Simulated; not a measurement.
# AgBr: stress in a strained cell

AgBr is deformed so: z strained by +3 % at fixed volume. What stress and forces result, by LAPW, PAW and all-electron datasets made for the crystal?

Computed with an electronic-structure code (DFT PBE, scalar-relativistic, unless a step's input says otherwise).

2 further runs of the same task are left out: 1 that didn't finish, 1 set aside as unsound or not needed.

### 1 The system as given

Symmetry: Fm-3m, No. 225, cubic system. The conventional cell has a = 5.841 Å, b = 5.841 Å, c = 5.841 Å, α = 90.00°, β = 90.00°, γ = 90.00°. Around Ag (site symmetry m-3m) lie 6 Br at 2.92 Å. Br (site symmetry m-3m) has 6 Ag at 2.92 Å as nearest neighbours.

As a file:

```xyz
2
Lattice="0.0000 2.9204 2.9204 2.9204 0.0000 2.9204 2.9204 2.9204 0.0000" Properties=species:S:1:pos:R:3 pbc="T T T"
Ag    0.0000    0.0000    0.0000
Br    2.9204    2.9204    2.9204
```

Atoms are numbered in the order of the input: Ag1, Br2.

### 2 After the deformation

Space group Fm-3m before, I4/mmm after.

### 3 LAPW, all electrons

Contents of input.yaml:

```yaml
crystal:
  lattice:
    - [0.0, 2.8776028674, 3.0080613852]
    - [2.8776028674, 0.0, 3.0080613852]
    - [2.8776028674, 2.8776028674, 0.0]
  atoms:
    - { symbol: Ag, position: [0.0, 0.0, 0.0] }
    - { symbol: Br, position: [0.5, 0.5, 0.5] }
kpoints:
  mp_grid: { grid: [13, 13, 13] }
scf:
  occupations: { method: fermi_dirac, width: 0.03 }
hamiltonian:
  xc: pbe
  pseudopotentials: { kind: all_electron, lapw: { basis_error: 0.00025 } }
output:
  forces: true
  stress: true
  eigenvalues: true
```

On the command line:

```bash
$ dft run input.yaml --threads 1 --pin off --max-ram 2048MiB --backend cpu --events-out ev --progress --plain --runs-dir out
```

The log of the run, cut to the lines that bear on the results:

```text
LAPW: plane waves up to 8.088 Å⁻¹, error target 2.5e-4 eV per atom; small_component_spin mean_spin; Br in spheres of 1.365 Å, 25 of its electrons in bands, Dirac shells []; Ag in spheres of 1.512 Å, 19 of its electrons in bands, Dirac shells []
[...]
Pseudopotentials: kind: all_electron
Pseudopotential: Ag, LAPW, valence charge 19, Koelling and Harmon's equation, gaussian nucleus
Pseudopotential: Br, LAPW, valence charge 25, Koelling and Harmon's equation, gaussian nucleus
Functional definition: PBE
[...]
Crystal: 2 atoms, lattice volume = 49.817 Å³
Basis set: ecut = 249.21572545853596 eV, 459 PW (Γ), exchange–correlation at level 2
Bands: 27, of which v1, the nominal top of the filled ones, is band 22 counted from 1 (21 counted from 0)
Symmetry: 16 space group operations
Space group: I4/mmm (ITA 139), of the structure as read, at distance tolerance 3.7e-5 Å
k-points: 196 of 2197
[...]
SCF iter   1: F=—  HF=-215582.205268 eV  |F-HF|=—  |Δ(HF+E_count)|=         —  Δρ=1.52e-2  dr2=2.54e-1  ethr=5.75e-4  ⟨swp⟩=2.5  Hψ=33738  notcnv=0
[...]
the basis was enlarged: its passes take 77.3 KiB over the memory plan, 1 of 1 planned eigensolver slots
[...]
SCF iter   7: F=-215582.083103 eV  HF=-215582.083103 eV  |F-HF|=2.68e-8  |Δ(HF+E_count)|=   1.66e-6  Δρ=4.29e-6  dr2=9.73e-9  ethr=2.00e-9  ⟨swp⟩=3.0  Hψ=16416  notcnv=0
[...]
SCF converged after 7 iterations
Free energy (F): -215582.083103 eV
[...]
E sigma→0 (E₀):  -215582.083103 eV
Entropy (-TS):   -0.000000 eV (-0.000 meV/atom)
Fermi energy:    9.576437 eV
[...]
--- Forces (eV/Å), atoms counted from 1 ---
  atom   1  Ag     0.00000000     0.00000000    -0.00000000
  atom   2  Br    -0.00000000     0.00000000    -0.00000000
[...]
--- Stress (GPa, compression-positive) ---
        0.465624       0.000000       0.000000
        0.000000       0.465624       0.000000
        0.000000       0.000000      -0.453868
  P = ⅓ Tr σ = 0.1591 GPa (1.591 kbar)
--- Band table (eV; the first three rows and the last of 196) ---
  k-point 0: bands = ["-222.6006", "-158.0226", "-158.0226", "-158.0025", "-80.8168", "-51.3191", "-51.3184", "-51.3033", "-51.3033", "-51.2987", "-44.3464", "-44.3464", "-44.3428", "-5.6459", "6.4667", "6.5139", "6.5363", "6.5562", "6.5562", "7.3160", "7.3160", "7.4556", "9.8206", [...]
[...]
```

It took 53 s on 1 thread of Arm Neoverse V1, shared host; peak memory 0.83 GiB.

Result: pressure 0.16 GPa; gap on the k mesh 0.59 eV (an odd mesh misses the zone boundary).

### 4 PAW on the default files

Changes to input.yaml since step 3:

```diff
@@ -14,3 +14,3 @@
   xc: pbe
-  pseudopotentials: { kind: all_electron, lapw: { basis_error: 0.00025 } }
+  pseudopotentials: { kind: paw }
 output:
@@ -19 +19,2 @@
   eigenvalues: true
+  efg: { contact_densities: true }
```

On the command line:

```bash
$ dft run input.yaml --threads 1 --pin off --max-ram 2048MiB --backend cpu --events-out ev --progress --plain --runs-dir out
```

The log of the run, cut to the lines that bear on the results:

```text
Ag: output.efg is read without spin–orbit coupling, which moves field gradients at and beside such atoms by some per cent and up to a factor of two; PAW files take it under magnetization.noncollinear and magnetization.spin_orbit
[...]
Pseudopotentials: kind: paw
Pseudopotential: Ag, paw, valence charge 19, recommended cutoff 420 eV (normal)
Pseudopotential: Br, paw, valence charge 7, recommended cutoff 420 eV (normal)
[... 1 set-up line as earlier in the session ...]
[...]
Crystal: 2 atoms, lattice volume = 49.817 Å³
Basis set: ecut = 420 eV, 959 PW (Γ), exchange–correlation on 60×60×60 points (8 copies of the dense FFT grid, shifted against one another)
Bands: 17, of which v1, the nominal top of the filled ones, is band 13 counted from 1 (12 counted from 0)
[... 2 set-up lines as earlier in the session ...]
k-points: 196 of 2197
[...]
  atom   1  Ag     0.00000000    -0.00000000    -0.00000000
  atom   2  Br    -0.00000000     0.00000000    -0.00000000
[...]
--- Stress (GPa, compression-positive) ---
        0.465720       0.000000       0.000000
        0.000000       0.465720       0.000000
        0.000000       0.000000      -0.453091
  P = ⅓ Tr σ = 0.1594 GPa (1.594 kbar)
--- PAW observables at the nuclei: V_zz in 10²¹ V/m², potentials from the cell's mean, atoms counted from 1 ---
  atom   1  Ag V_zz =    +1.903939   η = 0.0000   by run symmetry: allowed
            electrostatic potential = -7475.462032 V   contact ρ = 948349.880867 e/Å³
  atom   2  Br V_zz =    -4.524574   η = 0.0000   by run symmetry: allowed
            electrostatic potential = -4909.238470 V   contact ρ = 293247.214076 e/Å³
--- Band table (eV; the first three rows and the last of 196) ---
  k-point 0: bands = ["-82.5785", "-46.1102", "-46.1102", "-46.1063", "-7.4116", "4.6999", "4.7468", "4.7694", "4.7896", "4.7896", "5.5496", "5.5496", "5.6891", "8.0532", "17.2004", "17.3549", "17.3549"]
[...]
```

It took 8.9 s on 1 thread of Arm Neoverse V1, shared host; peak memory 0.45 GiB.

Read from it: pressure 0.16 GPa; gap on the k mesh 0.59 eV (an odd mesh misses the zone boundary); Vzz Ag1 1.90 (η = 0.00), Br2 -4.52 (η = 0.00) (10²¹ V/m²).

### 5 Datasets made for this crystal

Changes to input.yaml since step 4:

```diff
@@ -14,3 +14,3 @@
   xc: pbe
-  pseudopotentials: { kind: paw }
+  pseudopotentials: { kind: all_electron, datasets: crystal }
 output:
```

On the command line:

```bash
$ dft run input.yaml --threads 1 --pin off --max-ram 2048MiB --backend cpu --events-out ev --progress --plain --runs-dir out
```

The log of the run, cut to the lines that bear on the results:

```text
[...]
Ag: output.efg is read without spin–orbit coupling, which moves field gradients at and beside such atoms by some per cent and up to a factor of two; PAW files take it under magnetization.noncollinear and magnetization.spin_orbit
[...]
[... 1 set-up line as earlier in the session ...]
Pseudopotential: Ag, paw, valence charge 19, recommended cutoff 240 eV (normal), Koelling and Harmon's equation, gaussian nucleus
Pseudopotential: Br, paw, valence charge 7, recommended cutoff 240 eV (normal), Koelling and Harmon's equation, gaussian nucleus
[... 1 set-up line as earlier in the session ...]
[...]
Crystal: 2 atoms, lattice volume = 49.817 Å³
Basis set: ecut = 240 eV, 411 PW (Γ), exchange–correlation on 48×48×48 points (8 copies of the dense FFT grid, shifted against one another)
Bands: 13, of which v1, the nominal top of the filled ones, is band 9 counted from 1 (8 counted from 0)
[... 1 set-up line as earlier in the session ...]
[...]
--- Forces (eV/Å), atoms counted from 1 ---
  atom   1  Ag     0.00000000     0.00000000    -0.00000000
  atom   2  Br    -0.00000000    -0.00000000    -0.00000000
[...]
--- Stress (GPa, compression-positive) ---
        0.468243       0.000000       0.000000
        0.000000       0.468243       0.000000
        0.000000       0.000000      -0.453339
  P = ⅓ Tr σ = 0.1610 GPa (1.610 kbar)
  It holds what live shells' own plane waves past their cutoff add
--- PAW observables at the nuclei: V_zz in 10²¹ V/m², potentials from the cell's mean, atoms counted from 1 ---
  atom   1  Ag V_zz =    +1.896327   η = 0.0000   by run symmetry: allowed
            electrostatic potential = -7475.402419 V   contact ρ = 948352.528705 e/Å³
  atom   2  Br V_zz =    -4.493994   η = 0.0000   by run symmetry: allowed
            electrostatic potential = -4909.146344 V   contact ρ = 293321.406820 e/Å³
--- Band table (eV; the first three rows and the last of 196) ---
  k-point 0: bands = ["-5.6458", "6.4667", "6.5138", "6.5364", "6.5563", "6.5563", "7.3161", "7.3161", "7.4555", "9.8206", "18.9683"]
[...]
```

It took 15 s on 1 thread of Arm Neoverse V1, shared host; peak memory 0.63 GiB.

Read from it: pressure 0.16 GPa; gap on the k mesh 0.59 eV (an odd mesh misses the zone boundary); Vzz Ag1 1.90 (η = 0.00), Br2 -4.49 (η = 0.00) (10²¹ V/m²).

### 6 Side by side

Stress (GPa, compression positive):

```tsv
method	xx	yy	zz	yz	xz	xy
LAPW	0.47	0.47	-0.45	0.00	0.00	0.00
PAW	0.47	0.47	-0.45	0.00	0.00	0.00
crystal datasets	0.47	0.47	-0.45	0.00	0.00	0.00
```

| method | pressure (GPa) | gap on the k mesh (eV) | Vzz Ag1 (10²¹ V/m²) | Vzz Br2 (10²¹ V/m²) | SCF cycles, all passes | time |
| --- | --- | --- | --- | --- | --- | --- |
| LAPW | 0.16 | 0.59 | – | – | 7 | 53 s |
| PAW | 0.16 | 0.59 | 1.90 | -4.52 | 6 | 8.9 s |
| crystal datasets | 0.16 | 0.59 | 1.90 | -4.49 | 7 | 15 s |

### 7 Outcome

| quantity | value |
| --- | --- |
| pressure | LAPW 0.16, PAW 0.16, crystal datasets 0.16 GPa |
| largest shear or deviatoric stress (LAPW) | 0.61 GPa |

The largest part of the stress beyond the pressure is 0.61 GPa in size, in the zz component; the atoms are carried along and not relaxed. No run of the undeformed cell stands beside it, so the pressure holds what the given cell had before the change. PAW: stress within 0.01 GPa of LAPW. Crystal datasets: stress within 0.01 GPa of LAPW.
